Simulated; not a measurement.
## A decomposition energy, worked out: Zn5CdS6

Computed with DFT PBE, scalar-relativistic, plane waves, PAW. Settings: cutoff 420 eV, Γ-centred meshes spaced at most about 0.3 Å⁻¹ (2π included), Gaussian smearing. No spin polarisation.

Formation energies are uncorrected and refer to the elements' standard structures at the same level.

These are static total energies at zero pressure. The reference form of S is held partly by dispersion forces, which this level lacks.

A trial structure of Zn5CdS6 (reached from: Zn and Cd ordered on zinc blende sites; relaxed: space group P3m1 (No. 156), a = 3.897 Å, c = 19.229 Å) has a formation energy of -0.779 eV/atom. At its composition the lowest mixture among the elements and 10 reference phases computed alike (others may be missing) consists of these:

| phase | source | ΔE_f (eV/atom) |
| --- | --- | --- |
| CdS (P6_3mc) | COD | -0.660 |
| ZnS (F-43m) | COD | -0.822 |

Problem. Write the balanced decomposition and find its energy per atom, per formula unit and per mole of formula units.

Solution. Balancing Zn, Cd and S gives Zn5CdS6 → CdS + 5 ZnS. The left side holds 12 atoms, and the products take 2/12 (CdS) and 10/12 (ZnS) of them. The mixture therefore lies at 2/12 × (-0.660) + 10/12 × (-0.822) = -0.795 eV/atom. The reaction energy is -0.795 − (-0.779) = -0.016 eV/atom. Times 12 atoms that is -0.192 eV per Zn5CdS6, and times 96.485 it is -19 kJ per mole of Zn5CdS6. Decomposition is downhill, so the trial structure is unstable against this mixture. A margin this small is within the errors of the functional.
